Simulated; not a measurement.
## LaOF in the PbFCl-type structure

Computed with an electronic-structure code (plane waves, PAW, 420 eV cutoff): HSE06, scalar-relativistic, no spin polarisation, 4×4×4 k-mesh, Gaussian smearing of 0.05 eV. The datasets are the program's generated set soft_2.

```cif
data_structure
_symmetry_space_group_name_H-M 'P 1'
_symmetry_Int_Tables_number 1
_cell_length_a 4.0182
_cell_length_b 4.0182
_cell_length_c 5.9942
_cell_angle_alpha 90.000
_cell_angle_beta 90.000
_cell_angle_gamma 90.000
_cell_volume 96.78
loop_
_atom_site_label
_atom_site_type_symbol
_atom_site_fract_x
_atom_site_fract_y
_atom_site_fract_z
_atom_site_occupancy
La1 La 0.50000 0.00000 0.20447 1
La2 La 0.00000 0.50000 0.79553 1
O1 O 0.00000 0.00000 0.00000 1
O2 O 0.50000 0.50000 0.00000 1
F1 F 0.50000 0.00000 0.60787 1
F2 F 0.00000 0.50000 0.39213 1
```

The Crystallography Open Database holds a cell of this formula and space group, from which this one stands far in volume, proportions or bonds. The database's entry of this formula in the relaxed cell's space group, P4/nmm, has axes of 4.085 × 4.085 × 5.830 Å and 16.21 Å³/atom (2015), the relaxed one 4.018 × 4.018 × 5.994 Å and 16.13.

The cell above was scaled in volume, and shape and atoms were relaxed at each volume within its symmetry. Energies are counted from the cell above.

At this volume the pressure is -0.29 GPa; it isn't quite the equilibrium of this level of theory.

```
V (Å³/atom)  ΔE (meV/atom)  P from the stress (GPa)
     15.485           5.34                     3.11
     15.808           0.93                     1.30
     16.130           0.00                    -0.29
     16.453           2.02                    -1.71
     16.776           6.76                    -2.97
```

Problem. Do the energies and the pressures agree? Compare −ΔE/ΔV between neighbouring points (1 meV/Å³ = 0.1602 GPa) with the mean of their pressures.

Solution. 
```csv
interval (Å³/atom),−ΔE/ΔV (GPa),mean P (GPa)
15.49 to 15.81,2.2,2.2
15.81 to 16.13,0.5,0.5
16.13 to 16.45,-1.0,-1.0
16.45 to 16.78,-2.4,-2.3
```
They differ by 0.04 GPa at most.

Problem. What do the two routes give for V0, B0 and B0′?

Solution. A third-order Birch–Murnaghan fit of the energies: V0 = 16.07 Å³/atom, B0 = 77 GPa, B0′ = 5.3. A polynomial of P in ln V, with B = −dP/d ln V at P = 0: V0 = 16.07 Å³/atom, B0 = 76 GPa, B0′ = 5.1.

B0·V0 = 76.6 GPa × 16.07 Å³ = 7.68 eV/atom sets the scale: near the minimum ΔE ≈ ½ B0 V0 x², with x = V/V0 − 1, and a pressure of 0.8 GPa squeezes the volume by about 1 %.

For elements this heavy, spin–orbit coupling would shift levels and gaps; it isn't included here. Pressures of hybrids are less tightly converged.

Wall times with 6 atoms in the input, where recorded: HSE06 fixed-volume relaxation (4 runs), 3 to 3.7 min each; HSE06 single point, 4.8 min. They ran on 4 threads of AMD EPYC 7R43 (Zen 3). Launch command: `dft run input.yaml --threads 4 --pin off --max-ram 8192MiB --backend cpu --events-out ev --progress --plain --runs-dir out`. Each time covers all that its run computed. The hosts were shared, so the times are rough. The program was a development build.
